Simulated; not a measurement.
## YMgAg: reading a single point

```
Y Ag Mg
1.0
     3.85450    6.55348    0.01580
    -3.58957    6.40053   -0.04430
     0.03246   -0.00889    4.26685
Y Ag Mg
3 3 3
Direct
  0.56053 0.44889 0.51093
  0.36753 0.03057 0.49254
  0.01747 0.55203 0.48060
  0.32906 0.31233 0.98662
  0.65489 0.70096 0.00884
  0.02013 0.98881 0.55106
  0.24733 0.69752 0.01329
  0.72630 0.01114 0.97255
  0.97459 0.25207 0.03737
```

The numbers come from plane-wave PAW DFT: r2SCAN, no spin polarisation, 500 eV, 3×3×4 (shifted by 0.5, 0, 0.5 steps) k points, fermi-dirac occupations (width 0.1 eV). Nothing was relaxed.

Problem. Which atom feels the largest force, and which way?

Solution. The largest is on Mg7: 1.86 eV/Å, components (-1.55, 1.03, -0.01). It makes 165° with the line to a nearest neighbour, Ag4 at 2.57 Å, pointing away from it.

Problem. What do density and ELF say about some of the short contacts?

Solution. Ag–Mg at 2.57 Å: least valence density 0.22 e/Å³ and ELF 0.11 there. Y–Ag at 2.82 Å: least valence density 0.24 e/Å³ and ELF 0.14 there. Y–Mg at 3.01 Å: least valence density 0.12 e/Å³ and ELF 0.24 there. Both are smooth PAW fields, read partly inside the augmentation spheres.

Problem. Is the cell too large or too small?

Solution. The pressure is 3.7 GPa (compression positive), so with the atoms held at these fractions the cell would first expand; the forces are large, so a full relaxation may end otherwise. The principal stresses 2.1, 3.7, 5.2 GPa differ, so its shape would change too.

Problem. What happens at the Fermi level?

Solution. It is a metal, with about 7.7 states/eV a cell as the mean within 0.25 eV of the Fermi level.

Origin: a known structure type with other elements, at an estimated volume, so it need not be a known compound. Caveats: the k mesh is coarse if the cell is a metal; atoms or cell far from equilibrium.

The run behind this (9 atoms in its input) needed 70 s of wall time on one thread (processor not recorded). The program was a development build.
